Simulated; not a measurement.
All numbers below come from DFT PBE, scalar-relativistic, plane waves, PAW. Settings: cutoff 420 eV, Γ-centred meshes spaced at most about 0.3 Å⁻¹, and about 0.25 Å⁻¹ or finer for metals (2π included), Gaussian smearing. Spin is collinear in cells that carry moments; the others ran without spin or lost their moments.

Temperature and zero-point effects are left out.

Problem. Which of these relaxed structures of CoSiGe3 is the lowest in energy?
A.
(parallel moments up to 0.8 μB)
Space group P4/mmm (No. 123). a = 3.369 Å, b = 3.369 Å, c = 7.682 Å, α = 90.00°, β = 90.00°, γ = 90.00°
```
atom  site  symmetry       x       y       z
  Si    1c     4/mmm  0.5000  0.5000  0.0000
  Ge    2h       4mm  0.5000  0.5000  0.3317
  Ge    1a     4/mmm  0.0000  0.0000  0.0000
  Co    1b     4/mmm  0.0000  0.0000  0.5000
```

B.
(no moments)
Space group P6/mmm (No. 191). a = 5.332 Å, b = 5.332 Å, c = 4.279 Å, α = 90.00°, β = 90.00°, γ = 120.00°
```json
{"atom": "Co", "site": "1a", "symmetry": "6/mmm", "x": "0.0000", "y": "0.0000", "z": "0.0000"}
{"atom": "Si", "site": "1b", "symmetry": "6/mmm", "x": "0.0000", "y": "0.0000", "z": "0.5000"}
{"atom": "Ge", "site": "3f", "symmetry": "mmm", "x": "0.5000", "y": "0.0000", "z": "0.0000"}
```

Solution. A. The other, B, lies 105 meV/atom higher. Counting Ge or Si atoms around Co (for each partner element, those within 1.25 times its shortest distance or 1.15 times the sum of covalent radii, where it is the nearest in units of that sum or under 1.3; a plus sign parts groups by distance over the sum of covalent radii): A has Co 8; B has Co 2+6. A holds Ge–Ge pairs (shortest 2.59 Å); in B the shortest Ge–Ge distance is 2.67 Å, near bonding range too. Both come from invented guesses. The lowest form computed isn't among them: it has the cubic perovskite type, space group Pm-3m (No. 221), 18.8 Å³/atom and lies 18 meV/atom below the best shown. Even the lowest of the cells shown lies +0.44 eV/atom against the elements.

The magnetic state reached may not be the lowest. Cells relaxed within their symmetry can be saddle points. Some candidate types were left out of the draw beforehand, so a known form may be missing.
